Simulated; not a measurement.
Suppose Al3HgF4 takes space group Im-3m (No. 229), with Al on 6b; Hg on 2a; F on 8c.

Level of theory: DFT PBE, scalar-relativistic, plane waves, PAW. Cutoff 420 eV, Γ-centred mesh, Gaussian smearing, no spin polarisation.

Energies over the elements count from the elements' standard structures at the same level (F₂ as a molecule), with no fitted energy shifts. The references include crystalline Hg.

Question: Give the relaxed lattice parameters and positions.

Answer:

Space group Im-3m (No. 229). a = 6.303 Å, b = 6.303 Å, c = 6.303 Å, α = 90.00°, β = 90.00°, γ = 90.00°
```csv
atom,site,symmetry,x,y,z
Al,6b,4/mm.m,0.5000,0.0000,0.0000
Hg,2a,m-3m,0.0000,0.0000,0.0000
F,8c,.-3m,0.2500,0.2500,0.2500
```

Al is surrounded by 8 F at 2.73 Å, 2 Hg at 3.15 Å and 4 Al at 3.15 Å; around Hg lie 8 F at 2.73 Å and 6 Al at 3.15 Å; F has 2 Hg at 2.73 Å, 6 Al at 2.73 Å and 6 F at 3.15 Å (long contacts).

Question: Where does its energy lie, and is it a metal?

Answer: The energy over the elements is −0.97 eV/atom. The gap on the 8×8×8 mesh of the 8-atom cell is 0 eV (a metal). Whether it is stable depends on the other phases of the system, which aren't compared here.

The last run used Gaussian smearing of 0.10 eV. These runs have no spin–orbit coupling, which can matter for Hg. An odd number of electrons in the primitive cell allows no gap without spin; a larger cell or a magnetic state could open one. Symmetry constrained the relaxation, so the result can be a saddle point.

Wall time of the runs with 8 atoms in the input, where recorded: PBE single point, 2.9 s; PBE cell relaxation (2 runs), 30 to 44 s each. They ran on one thread of Arm Neoverse N1. Launch command: `dft run input.yaml --threads 1 --pin off --max-ram 2048MiB --backend cpu --events-out ev --progress --plain --runs-dir out`. This isn't a like-for-like benchmark. The hosts were shared, and the program was a development build.
